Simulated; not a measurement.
**Relaxation: LaB₂Ir₃**

The command:

```bash
dft run input.yaml --threads 2 --pin off --max-ram 2560MiB --backend cpu --events-out ev --progress --plain --runs-dir out
```

The input file (plane waves):

```yaml
crystal:
  lattice:
    - [2.742386, 4.744651, 0.0]
    - [2.742386, -4.744651, 0.0]
    - [0.02075, 0.0, -3.129036]
  atoms:
    - { symbol: B, position: [0.332, 0.668, 0.0] }
    - { symbol: B, position: [0.668, 0.332, 0.0] }
    - { symbol: La, position: [0.0, 0.0, 0.0] }
    - { symbol: Ir, position: [0.5, 0.0, 0.5], spin: 1, spin_axis: [-0.46001, -0.78323, -0.41826] }
    - { symbol: Ir, position: [0.0, 0.5, 0.5], spin: 1, spin_axis: [0.62562, 0.66604, -0.4062] }
    - { symbol: Ir, position: [0.5, 0.5, 0.5], spin: 1, spin_axis: [-0.07912, -0.84489, 0.52905] }
  symmetry: { tolerance: 0.0003 }
kpoints:
  mp_grid: { grid: [4, 4, 6], shift: [0, 0, 0] }
magnetization:
  noncollinear: true
  spin_orbit: false
scf:
  occupations: { method: fermi_dirac }
  lower_state_search: "off"
hamiltonian:
  pseudopotentials: { kind: paw }
  xc: pbe
basis:
  ecutwfc: 420
  fft_grid_basis: typed
relax:
  max_steps: 60
  cell: { p_target: 0.0 }
  f_tol: 0.03
output:
  forces: true
  stress: true
  eigenvalues: true
  bader: true
  populations: true
  elf: true
  write_potential: true
  volumetric_format: npy
  dos:
    e_range: [-12, 8]
    de: 0.05
    projected: { site_lists: { B: [B], Ir: [Ir], La: [La] } }
    method: { smearing: { sigma: 0.1, scheme: gaussian } }
checkpoint:
  read: saved_state
```

Origin of the cell: a known structure type with other elements, at an estimated volume, so it need not be a known compound.

The smearing width isn't typed, so it takes its default of 0.1 eV.

The saved state is a converged single point of the same cell.

Output (shortened):

```
La: projections on atomic orbitals take those of the free atom [Kr 4d10] 4f0 5s2 5p6 5d1 6s2, of charge +0.00 (hamiltonian.pseudopotentials.projection_atoms); the dataset's partial waves leav […]
Pseudopotentials: kind: paw
Pseudopotential: B, paw, valence charge 3, recommended cutoff 420 eV (normal), B.paw
Pseudopotential: La, paw, valence charge 11, recommended cutoff 420 eV (normal), La.paw
Pseudopotential: Ir, paw, valence charge 17, recommended cutoff 420 eV (normal), Ir.paw
Functional definition: PBE
  exchange = pbe_x(kappa = kappa, mu = beta*pi^2/3)
  correlation = pbe_c(beta = beta)
Crystal: 6 atoms, lattice volume = 81.428 Å³
Basis set: ecut = 420 eV, 1565 PW (Γ), exchange–correlation on 80×80×48 points (8 copies of the dense FFT grid, shifted against one another)
Bands: 82, of which v1, the nominal top of the filled ones, is band 68 counted from 1 (67 counted from 0)
[… 11 lines left out …]
Starting moments: Σ|m| = 3 μB on 3 of 6 sites; this step starts from the density that it was given
Functional: x = pbe(κ = 0.804, μ = 0.219515), c = pbe(β = 0.066725)
SCF iter   1: F=—  HF=-42371.580153 eV  Δρ=6.36e-3  dr2=1.03e-2  dr2_m=9.14e-5  |M|=2.62e-5 ∫|m|=2.00e-3 μB mc-row=0.0e0
SCF iter   2: F=—  HF=-42371.586859 eV  Δρ=4.46e-3  dr2=4.40e-3  dr2_m=4.55e-5  |M|=8.87e-6 ∫|m|=1.50e-3 μB mc-row=0.0e0
SCF iter   3: F=—  HF=-42371.593252 eV  Δρ=1.47e-3  dr2=7.88e-4  dr2_m=2.27e-5  |M|=8.82e-6 ∫|m|=1.08e-3 μB mc-row=0.0e0
SCF iter   4: F=—  HF=-42371.593976 eV  Δρ=3.82e-4  dr2=1.25e-4  dr2_m=1.13e-5  |M|=1.20e-5 ∫|m|=7.99e-4 μB mc-row=0.0e0
SCF iter   5: F=—  HF=-42371.593975 eV  Δρ=3.62e-4  dr2=2.73e-5  dr2_m=5.64e-6  |M|=9.24e-6 ∫|m|=5.94e-4 μB mc-row=0.0e0
SCF iter   6: F=—  HF=-42371.594164 eV  Δρ=1.94e-4  dr2=8.94e-6  dr2_m=2.82e-6  |M|=7.44e-6 ∫|m|=4.45e-4 μB mc-row=0.0e0
SCF iter   7: F=—  HF=-42371.594189 eV  Δρ=6.54e-5  dr2=3.26e-7  dr2_m=1.41e-6  |M|=6.24e-6 ∫|m|=3.35e-4 μB mc-row=0.0e0
SCF iter   8: F=—  HF=-42371.594197 eV  Δρ=4.62e-5  dr2=1.53e-7  dr2_m=7.05e-7  |M|=4.59e-6 ∫|m|=2.54e-4 μB mc-row=0.0e0
SCF iter   9: F=—  HF=-42371.594201 eV  Δρ=3.27e-5  dr2=9.35e-8  dr2_m=3.53e-7  |M|=3.75e-6 ∫|m|=1.94e-4 μB mc-row=0.0e0
SCF iter  10: F=-42371.594204 eV  HF=-42371.594204 eV  Δρ=2.50e-6  dr2=5.63e-9  dr2_m=3.96e-10  |M|=1.70e-6 ∫|m|=3.51e-5 μB mc-row=0.0e0
SCF iter  11: F=-42371.594204 eV  HF=-42371.594204 eV  Δρ=9.33e-7  dr2=9.35e-10  dr2_m=4.12e-11  |M|=1.00e-6 ∫|m|=1.45e-5 μB mc-row=0.0e0
relax step   1: F+E_penalty+E_count = -42371.594204 eV  Δ(F+E_penalty+E_count) = +0.000e0 eV  max|allowed force component| = 1.446e-1 eV/Å  Δτ_max = 0.0000 Å  P = +9.235 GPa  Ω = 81.428 Å³  ( […]
relax step   2: F+E_penalty+E_count = -42371.597569 eV  Δ(F+E_penalty+E_count) = -3.364e-3 eV  max|allowed force component| = 1.142e-2 eV/Å  Δτ_max = 0.0119 Å  P = -7.599 GPa  Ω = 87.277 Å³ […]
relax step   3: F+E_penalty+E_count = -42371.678639 eV  Δ(F+E_penalty+E_count) = -8.107e-2 eV  max|allowed force component| = 5.345e-2 eV/Å  Δτ_max = 0.0042 Å  P = -0.542 GPa  Ω = 84.548 Å³ […]
relax step   4: F+E_penalty+E_count = -42371.679939 eV  Δ(F+E_penalty+E_count) = -1.300e-3 eV  max|allowed force component| = 3.390e-2 eV/Å  Δτ_max = 0.0018 Å  P = +0.187 GPa  Ω = 84.305 Å³ […]
relax step   5: F+E_penalty+E_count = -42371.680448 eV  Δ(F+E_penalty+E_count) = -5.091e-4 eV  max|allowed force component| = 4.548e-4 eV/Å  Δτ_max = 0.0031 Å  P = +0.001 GPa  Ω = 84.409 Å³ […]
relax step   6: F+E_penalty+E_count = -42371.682316 eV  Δ(F+E_penalty+E_count) = -1.868e-3 eV  max|allowed force component| = 4.596e-4 eV/Å  Δτ_max = 0.0000 Å  P = -0.003 GPa  Ω = 84.409 Å³  stress off target by 3.09e-2 GPa […]
the starting moments were not kept: the SCF closed with an absolute magnetisation of 4.4e-6 μB, where they sum to 3 μB in size (3 sites). That is at most 0.1 of that sum. Measured as dr2_m me […]
SCF 6 converged in 6 iterations: F = -42371.682316 eV  dr2 = 1.90e-11
basis re-selected at this cell: Δ(F+E_penalty+E_count) = -1.868e-3 eV, ΔP = -0.004 GPa vs the last step (what re-selecting the basis moved, of the pressure what is left beyond the Pulay corre […]
SCF converged after 6 iterations
Magnetization: |M| = 0.0000 μB,  M = (-0.0000, +0.0000, +0.0000) μB
Absolute magnetization: 0.0000 μB (∫|m|, with the PAW one-centre terms)
  site 0: m = (+0.0000, -0.0000, -0.0000) μB, |m| = 0.0000 μB  (R = 0.93 Å)
  site 1: m = (+0.0000, -0.0000, -0.0000) μB, |m| = 0.0000 μB  (R = 0.93 Å)
  site 2: m = (+0.0000, -0.0000, -0.0000) μB, |m| = 0.0000 μB  (R = 1.30 Å)
  site 3: m = (+0.0000, +0.0000, +0.0000) μB, |m| = 0.0000 μB  (R = 0.93 Å)
  site 4: m = (-0.0000, -0.0000, +0.0000) μB, |m| = 0.0000 μB  (R = 0.93 Å)
  site 5: m = (+0.0000, +0.0000, -0.0000) μB, |m| = 0.0000 μB  (R = 0.93 Å)
Free energy (F): -42371.682316 eV
Harris-Foulkes:  -42371.682316 eV  (|F-HF|=2.18e-11)
Internal energy: -42371.599197 eV  (E = F + TS)
E sigma→0 (E₀):  -42371.640756 eV
Entropy (-TS):   -0.083119 eV (-13.853 meV/atom)
Fermi energy:    19.361378 eV
--- Per-component energies (eV) ---
  E_band       = -423.812955
  E_kinetic    = 2159.276566
  E_local      = -4895.080380  (includes V_loc(G=0)·N_el)
  E_nonlocal   = 337.429247
  E_hartree    = 1933.768990
  E_xc         = -1009.468430
  E_vxc        = -1126.867505  (∫ρ·V_xc dr)
  E_paw        = -33244.980300  (= ΣΔE_a)
  E_vpaw       = -766.109207  (= ΣTr[D̂ρ^β])
  E_aug_tail   = 0.000181  (compensation charges beyond the density's cutoff)
  E_ewald      = -7652.545071
  E_smearing   = -0.083119  (= −TS)
  Σ components = -42371.682316   (vs F -42371.682316, Δ=0.00e0)
--- Forces (eV/Å), atoms counted from 1 ---
  atom   1  B      0.000001    -0.000460     0.000000
  atom   2  B     -0.000001     0.000460    -0.000000
  atom   3  La     0.000000     0.000000     0.000000
  atom   4  Ir     0.000000     0.000000     0.000000
  atom   5  Ir     0.000000     0.000000     0.000000
  atom   6  Ir     0.000000     0.000000     0.000000
  max |Σ_I F_I| component: 0.00e0 eV/Å
--- Stress (GPa, compression-positive) ---
       -0.013537      -0.000003       0.006232
       -0.000003       0.030893       0.000000
        0.006232       0.000000      -0.026283
  P = ⅓ Tr σ = -0.0030 GPa (-0.030 kbar)
--- Relaxed structure (5 steps of the walk, 5 accepted, 1 SCFs on fresh bases) ---
  F+E_penalty+E_count = -42371.682316 eV   max|allowed force component| = 4.596e-4 eV/Å   (the final SCF, on the basis selected at the relaxed cell)
  cell:  # Å, volume = 84.4092 Å³
    - [2.780269, 4.814921, 0.009174]
    - [2.780269, -4.814921, 0.009174]
    - [0.010569, 1.737e-10, -3.152675]
  atoms:
    - { symbol: B, position: [0.333337, 0.666663, 4.750e-10] }
    - { symbol: B, position: [0.666663, 0.333337, -4.750e-10] }
    - { symbol: La, position: [0.0, 0.0, 0.0] }
    - { symbol: Ir, position: [0.5, 5.236e-17, 0.500000] }
    - { symbol: Ir, position: [7.589e-19, 0.500000, 0.5] }
    - { symbol: Ir, position: [0.5, 0.500000, 0.500000] }
--- Löwdin populations: 6 sites ---
  site symbol       q [e]
     0      B      3.7762
     1      B      3.7762
     2     La     11.0227
     3     Ir     16.3700
     4     Ir     16.3700
     5     Ir     16.3700
  spilling = 0.004628 (of n_electrons = 68.000000)
--- Bader charges: 6 sites ---
  site symbol  charge [e]  shift [e]  m_x [muB]  m_y [muB]  m_z [muB]
     0      B     -0.0085     0.0043     0.0000     0.0000     0.0000
     1      B     -0.0085     0.0043     0.0000     0.0000     0.0000
     2     La      1.5013     0.0000     0.0000     0.0000     0.0000
     3     Ir     -0.4948     0.0029     0.0000     0.0000     0.0000
     4     Ir     -0.4948     0.0029     0.0000     0.0000     0.0000
     5     Ir     -0.4947     0.0029     0.0000     0.0000     0.0000
  estimated error of the sums over rays = 6.0e-4 e
```

Before:

Space group C2/m (No. 12); the run's cell has a = 5.480 Å, b = 5.480 Å, c = 3.129 Å, α = 89.81°, β = 89.81°, γ = 119.94°. Shortest distances: B–Ir 2.21 Å, Ir–Ir 2.74 Å, B–B 3.13 Å, La–La 3.13 Å, Ir–La 3.15 Å, B–La 3.15 Å.

After:

Space group P6/mmm (No. 191); the run's cell has a = 5.560 Å, b = 5.560 Å, c = 3.153 Å, α = 90.00°, β = 90.00°, γ = 119.99°. Shortest distances: B–Ir 2.25 Å, Ir–Ir 2.78 Å, B–B 3.15 Å, La–La 3.15 Å, Ir–La 3.20 Å, B–La 3.21 Å.

| Item | Value |
| --- | --- |
| Free energy lowered by | 14.7 meV/atom |
| Volume change | 3.66 % |
| Final pressure | 0.00 GPa |
| Relaxation steps listed | 6 |
| Formation energy (elements under the same functional, gases as molecules, uncorrected) | -0.630 eV/atom |
| Gap on the mesh | none (metal) |

Caveats: a starting moment was lost; no moments, though an odd count or open d shells may carry them; no spin-orbit coupling, though heavy elements are present; the k mesh is coarse if the cell is a metal; the relaxation held the start's symmetry, so the end may be a saddle point.

Time: 810 s of wall time on 2 CPU thread(s) of a shared host, from a saved density.
